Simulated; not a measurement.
**Al started at a second open point in α-quartz SiO2, 73 atoms, charge +2**

All numbers come from an electronic-structure code (PAW, plane waves, no spin–orbit coupling) at the single k point (¼, ¼, ¼) without its symmetry partners. The atoms were relaxed with PBEsol in a fixed cell; other functionals are single points on those atoms unless said otherwise. The valence top and gap of the host come from its small cell on a dense mesh, with the band extrema sought between the mesh points, lined up by the mean potential, PBEsol gap 5.72 eV, HSE06 gap 7.67 eV, r²SCAN gap 6.49 eV. The charge correction uses an assumed dielectric constant of 4.5.

Cell: a = 9.902 Å, b = 9.902 Å, c = 10.886 Å, α = 90.00°, β = 90.00°, γ = 120.00°.

Nearest atoms after relaxation, from the placed atom (for vacancies from the middle of the vacant sites): O at 1.93 Å, O at 1.93 Å, O at 1.99 Å, O at 1.99 Å, Si at 2.73 Å, Si at 2.73 Å, O at 2.97 Å, O at 2.97 Å.

Chemical potentials μ are those of reference phases of the elements at zero temperature by the same functional (the usual solids, diamond for C, grey Sn, and the molecules H2, N2, O2, F2, Cl2, Br2 and S8).

```csv
functional,E(defect) − E(host) − Σ nμ + q·E_VBM (eV),monopole (eV),alignment (eV),formation energy at E_F = VBM (eV),moment (μB),"wall time, shared host"
PBEsol,-4.36,1.86,0.03,-2.47,1.0,13 s on NVIDIA GB200 (relaxation)
```

Estimate the formation energy and moment that HSE06 gives on these atoms.

-4.66 eV at E_F = VBM (-6.56 eV before the monopole term 1.86 eV and the alignment 0.04 eV), moment 1.0 μB. r²SCAN gives -3.12 eV.

HSE06 one-electron levels near the gap (the ten most localised at most), from the host's valence top, not corrected for the charge's images:

```
level (eV)  spin  filling  atoms sharing it  element of the atom with most weight
      0.17  down     1.00              26.1                                spread
      0.20    up     1.00              25.6                                spread
      0.23    up     1.00              20.1                                     O
      0.24  down     1.00              20.8                                     O
      0.28    up     1.00              18.8                                     O
      0.29  down     1.00              19.7                                     O
      0.31    up     1.00              17.2                                     O
      0.32  down     1.00              17.7                                     O
      4.17    up     1.00               3.1                                    Al
      6.84  down     0.00               4.6                                    Al
```

r²SCAN one-electron levels near the gap (the ten most localised at most), from the host's valence top, not corrected for the charge's images:

```
level (eV)  spin  filling  atoms sharing it  element of the atom with most weight
      0.18  down     1.00              25.9                                spread
      0.21    up     1.00              25.3                                spread
      0.24    up     1.00              19.6                                     O
      0.24  down     1.00              20.3                                     O
      0.29    up     1.00              18.3                                     O
      0.29  down     1.00              18.8                                     O
      0.32    up     1.00              16.8                                     O
      0.32  down     1.00              17.2                                     O
      3.69    up     1.00               3.1                                    Al
      5.83  down     0.00               5.0                                    Al
```

All elements are taken at their own reference at once; growth conditions shift these energies, within the limits that competing phases set.

One k point and a cell of this size can leave errors of several tenths of an eV in such numbers.
